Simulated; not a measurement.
Method: DFT PBE, scalar-relativistic, plane waves, PAW. Cutoff 420 eV, Γ-centred 24×24×24 mesh (2-atom cell), Gaussian smearing of 0.10 eV, no spin polarisation.

The zero of energy is the elements' standard structures at the same level; no fitted shifts are applied.

Problem. Propose a candidate for a trigonal metal made of Li and Pd, with a formation energy near −0.44 eV/atom and about 14 Å³ per atom, in a cell of 2 atoms.

Solution. LiPd, space group R-3m (No. 166). Li is surrounded by 6 Pd at 2.64 Å and 6 Li at 2.80 Å; Pd is surrounded by 6 Li at 2.64 Å and 6 Pd at 2.80 Å.

```cif
data_structure
_symmetry_space_group_name_H-M 'R-3m:H'
_symmetry_Int_Tables_number 166
_cell_length_a 2.7951
_cell_length_b 2.7951
_cell_length_c 12.5142
_cell_angle_alpha 90.000
_cell_angle_beta 90.000
_cell_angle_gamma 120.000
_cell_volume 84.67
loop_
_atom_site_label
_atom_site_type_symbol
_atom_site_symmetry_multiplicity
_atom_site_Wyckoff_symbol
_atom_site_fract_x
_atom_site_fract_y
_atom_site_fract_z
_atom_site_occupancy
Li1 Li 3 a 0.00000 0.00000 0.00000 1
Pd1 Pd 3 b 0.66667 0.33333 0.83333 1
```

| Property | Result |
| --- | --- |
| Volume per atom | 14.11 Å³ |
| Density | 6.67 g/cm³ |
| Energy over the elements | −0.44 eV/atom |
| Gap on the 24×24×24 mesh of the 2-atom cell | 0 eV (a metal) |

The cell was found from a structure generator's guess, not taken from experiment. Other answers may fit too; this one was computed.

A structure relaxed within its symmetry needn't be a true minimum.

Wall times with 2 atoms in the input, where recorded: PBE single point (2 runs), 0.54 to 1.7 s each; PBE cell relaxation, 35 s. They ran on one thread of Intel Xeon 6975P-C (Granite Rapids). Launch command: `dft run input.yaml --threads 1 --pin off --max-ram 3072MiB --backend cpu --events-out ev --progress --plain --runs-dir out`. The times give a sense of scale, and aren't a controlled comparison. The hosts were shared with other jobs. The program was a development build.
